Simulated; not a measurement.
# BAs: a single-point run

Wanted: a converged single-point run for BAs, and a check of what comes out. The structure is shown as the input types it.

Computed with an electronic-structure code (density functional or hybrid calculation with the settings of its input, plane waves (as first typed), unless a step's input says otherwise).

3 further runs of the same task are left out: 3 that didn't finish.

### Step 1. The starting structure

It takes space group F-43m (No. 216, cubic). The conventional cell has a = 4.784 Å, b = 4.784 Å, c = 4.784 Å, α = 90.00°, β = 90.00°, γ = 90.00°. Around B (site symmetry -43m) lie 4 As at 2.07 Å. As (site symmetry -43m) has 4 B at 2.07 Å as nearest neighbours.

As a file:

```
B As
1.0
     0.00000    2.39187    2.39187
     2.39187    0.00000    2.39187
     2.39187    2.39187    0.00000
B As
1 1
Direct
  0.00000 0.00000 0.00000
  0.25000 0.25000 0.25000
```

### Step 2. Input and run

input.yaml

```yaml
crystal:
  lattice:
    - [0.0, 2.3918676038, 2.3918676038]
    - [2.3918676038, 0.0, 2.3918676038]
    - [2.3918676038, 2.3918676038, 0.0]
  atoms:
    - { symbol: B, position: [0.0, 0.0, 0.0] }
    - { symbol: As, position: [0.25, 0.25, 0.25] }
kpoints:
  mp_grid: { grid: [4, 4, 4] }
hamiltonian:
  xc: hse06
scf:
  occupations: { method: fixed }
  n_extra_bands: 4
  max_iter: 51
output:
  forces: true
  stress: true
  eigenvalues: true
basis:
  ecutwfc: 80
```

Command:

```sh
$ dft run input.yaml --threads 4 --pin off --max-ram 3686MiB --backend cpu --events-out ev --progress --plain --runs-dir out
```

What happens when this is run?

The program finished normally, with warnings (cutoff below recommended, stress exchange threshold loose, stress scf threshold loose). It gives a pressure of 53 GPa, which is large; a structure far from rest gives such values too, whatever the setting.

In the input, basis.ecutwfc is 80. The basis cutoff is far too low: the plane waves can't represent the orbitals near the cores. The potentials' recommended cutoff is 420 eV.

The test: delete basis.ecutwfc (the default then holds).

Of two timed runs behind this (inputs of 2 atoms), the shorter took 1.4 s of wall time and the longer 4.1 s, on 4 threads of Arm Neoverse V1. For example: HSE06 single point, 4.1 s. The hosts were shared, so the times are rough. The program was a development build.
